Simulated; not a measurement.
**AuCu3-type GdCo₃**

Method: PBE+U (U_eff = 6 eV on Gd 4f), scalar-relativistic; collinear spin; PAW, 420 eV, Γ-centred 8×8×8 mesh, 0.05 eV Gaussian smearing. The datasets are the program's generated set soft_2.

```
Gd Co
1.0
     3.89309    0.00000    0.00000
     0.00000    3.89309    0.00000
     0.00000    0.00000    3.89309
Gd Co
1 3
Direct
  0.00000 0.00000 0.00000
  0.00000 0.50000 0.50000
  0.50000 0.50000 0.00000
  0.50000 0.00000 0.50000
```

The start was a prototype's sites filled with these elements, not a measured cell.

Magnetic state: ferrimagnetic, site spin moments Gd 7.16; Co -1.31 μB.

The run above is the reference. The same cell was run again with other input settings; several of them aren't fit for production, so the rows show the settings' effect and aren't properties of the material.

| keys changed | outcome | ΔE (meV/atom) | P (GPa) | gap on the mesh (eV) | cell moment (μB) | largest force component (eV/Å) | SCF iterations | rough core-seconds | new warnings |
| --- | --- | --- | --- | --- | --- | --- | --- | --- | --- |
| none (reference) | converged | 0.0 | 0.1 | metal | 3.72 | 0.000 | – | – | – |
| accuracy: "low"; hamiltonian.dispersion: "d4" | converged | – | -4.0 | metal | 3.72 | 0.000 | 18 | 50 | – |
| kpoints.mp_grid.grid: [8, 8, 8] → [3, 3, 3] | converged | 7.5 | 0.3 | metal | 3.67 | 0.000 | 15 | 9 | – |
| accuracy: "low"; hamiltonian.pseudopotentials: {"kind": "nc"} | refused | – | – | – | – | – | 0 | 0.1 | – |
| kpoints.mp_grid.grid: [8, 8, 8] → [3, 3, 3]; basis.ecutwfc: 420 → "250 eV"; scf.lower_state_search: "standard" | converged | 3584.2 | 8.5 | metal | 3.67 | 0.000 | 16 | 7 | cutoff below recommended |
| basis.ecutwfc: 420 → "800 eV" | converged | -3.6 | 0.1 | metal | 3.72 | 0.000 | 18 | 110 | – |
| kpoints.mp_grid.grid: [8, 8, 8] → [3, 3, 3]; basis.ecutwfc: 420 → "450 eV" | converged | 6.5 | 0.3 | metal | 3.67 | 0.000 | 16 | 10 | – |
| scf.occupations.width: 0.05 → null; scf.occupations.method: "gaussian" → "tetrahedron"; scf.lower_state_search: "standard" | converged | -0.4 | 0.5 | metal | 3.54 | 0.000 | 20 | 40 | band table not solved further; tetrahedron derivatives may miss energy slope |

ΔE is the energy with the smearing extrapolated to zero. It is left out where the change alters the Hamiltonian or the spin treatment. The varied runs start from atomic densities (corrected by the program's trained start where that serves), with the default search for lower states unless a row changes it, while the reference went on from a saved state, so a magnet may end in another state whatever the setting.

Question: What happens with these changes: hamiltonian.pseudopotentials: {"kind": "paw", "source": "jth"}?

Answer: outcome refused, SCF iterations 0, rough core-seconds 0.1.

The pair part of a dispersion correction pulls inward (a three-body part mostly pushes out), and in metals and ionic crystals with large ions it often overbinds.

1 further run (cut off, refused for memory, with changed atoms or starts, or in doubt) is left out.

Of the reference: With a Hubbard U or exact exchange the result depends on the state in which the open shell ends, and a lower one can't be excluded. For elements this heavy, spin–orbit coupling would shift levels and gaps; it isn't included here. Site moments are of spin, integrated over atomic spheres.

Hardware for the timed runs behind this: 2 threads of Arm Neoverse V1. The hosts were shared, and the program was a development build.
